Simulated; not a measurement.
**MgBr2: a single-point run**

The task is a single-point run on MgBr2. The structure is shown as the input types it. The cell is built on a prototype (fluorite) and needn't be the phase found in nature.

Method: density functional or hybrid calculation with the settings of its input, plane waves (as first typed).

3 further runs of the same task are left out: 3 that didn't finish.

**1. The system as given**

The structure is cubic, space group Fm-3m (No. 225). The conventional cell has a = 6.803 Å, b = 6.803 Å, c = 6.803 Å, α = 90.00°, β = 90.00°, γ = 90.00°. Mg (site symmetry m-3m) is surrounded by 8 Br at 2.95 Å. Br (site symmetry -43m) is surrounded by 4 Mg at 2.95 Å.

Structure file:

```
Mg Br
1.0
     0.00000    3.40130    3.40130
     3.40130    0.00000    3.40130
     3.40130    3.40130    0.00000
Mg Br
1 2
Direct
  0.00000 0.00000 0.00000
  0.25000 0.25000 0.25000
  0.75000 0.75000 0.75000
```

**2. Input and run**

File input.yaml:

```yaml
crystal:
  lattice:
    - [0.0, 3.4013024004, 3.4013024004]
    - [3.4013024004, 0.0, 3.4013024004]
    - [3.4013024004, 3.4013024004, 0.0]
  atoms:
    - { symbol: Mg, position: [0.0, 0.0, 0.0] }
    - { symbol: Br, position: [0.25, 0.25, 0.25] }
    - { symbol: Br, position: [0.75, 0.75, 0.75] }
kpoints:
  mp_grid: { grid: [4, 4, 4] }
hamiltonian:
  xc: r2scan
scf:
  occupations: { method: fixed }
  n_extra_bands: 4
  max_iter: 87
output:
  forces: true
  stress: true
  eigenvalues: true
basis:
  ecutrho_ratio: 2
```

Launch:

```console
dft run input.yaml --threads 4 --pin off --max-ram 3686MiB --backend cpu --events-out ev --progress --plain --runs-dir out
```

What happens when this is run?

The program finished normally, with warnings (cutoff below recommended). Its log warns: «basis.ecutrho_ratio = 2 (ecutrho = 1000 eV) is below the records' recommended 2000 eV»

In the input, basis.ecutrho_ratio is 2. The grid or cutoff for the density and potential is too coarse for the wavefunction basis: a density holds Fourier components up to twice the waves' wavevector.

The test: delete basis.ecutrho_ratio (the default then holds).

Time and hardware: of two timed runs behind this (inputs of 3 atoms), the shorter took 1 s of wall time and the longer 1.1 s, on 4 threads (processor not recorded). For example: r2SCAN single point, 1 s. The program was a development build.
